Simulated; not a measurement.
All numbers below come from an electronic-structure code, DFT PBE, scalar-relativistic, plane waves, PAW. All cells share a 420 eV cutoff and Γ-centred k meshes spaced at most about 0.3 Å⁻¹ (about 0.25 or finer for metals, 2π included). No spin polarisation in the final relaxations.

Temperature and zero-point effects are left out. All come from trial cells, and lower structures may exist.

Question: Order these relaxed structures of TaPb by energy, lowest first, with the energy over the lowest of them.
A.

Space group P4/nmm:1 (No. 129). a = 3.486 Å, b = 3.486 Å, c = 8.484 Å, α = 90.00°, β = 90.00°, γ = 90.00°
| atom | site | symmetry | x | y | z |
| --- | --- | --- | --- | --- | --- |
| Ta | 2c | 4mm | 0.0000 | 0.5000 | 0.0751 |
| Pb | 2c | 4mm | 0.0000 | 0.5000 | 0.6946 |

B.

Space group Fm-3m (No. 225). a = 5.767 Å, b = 5.767 Å, c = 5.767 Å, α = 90.00°, β = 90.00°, γ = 90.00°
| atom | site | symmetry | x | y | z |
| --- | --- | --- | --- | --- | --- |
| Ta | 4a | m-3m | 0.0000 | 0.0000 | 0.0000 |
| Pb | 4b | m-3m | 0.5000 | 0.0000 | 0.0000 |

C.

Space group P-6m2 (No. 187). a = 3.245 Å, b = 3.245 Å, c = 4.739 Å, α = 90.00°, β = 90.00°, γ = 120.00°
```
atom  site  symmetry       x       y       z
  Ta    1e      -6m2  0.6667  0.3333  0.0000
  Pb    1b      -6m2  0.0000  0.0000  0.5000
```

D.

Space group Pm-3m (No. 221). a = 3.489 Å, b = 3.489 Å, c = 3.489 Å, α = 90.00°, β = 90.00°, γ = 90.00°
```tsv
atom	site	symmetry	x	y	z
Ta	1a	m-3m	0.0000	0.0000	0.0000
Pb	1b	m-3m	0.5000	0.5000	0.5000
```

Answer: A (0 meV/atom), C (300 meV/atom), D (452 meV/atom), B (825 meV/atom). Forms: A P4/nmm; C Ta and Pb ordered on hcp sites, P-6m2; D caesium chloride type, Pm-3m; B rock salt type, Fm-3m. Counting all near atoms (those within 1.25 times the shortest distance at each site; a plus sign parts nearer from farther groups): A has Ta 4+5, Pb 9; C has Ta 12, Pb 12; D has Ta 8+6, Pb 8+6; B has Ta 6, Pb 6. Even the lowest lies +0.33 eV/atom against the elements.

These runs have no spin–orbit coupling, which can matter for Pb and Ta. Cells relaxed within their symmetry can be saddle points. Some candidate types were left out of the draw beforehand, so a known form may be missing.

Timing: 4 of the runs behind this (PBE cell relaxation; inputs of 2 to 4 atoms) took 18 s to 3.4 min of wall time each, on one thread of Intel Xeon Platinum 8488C (Sapphire Rapids). Launch command: `dft run input.yaml --threads 1 --pin off --max-ram 2560MiB --backend cpu --events-out ev --progress --plain --runs-dir out`. The hosts were shared, and the program was a development build.
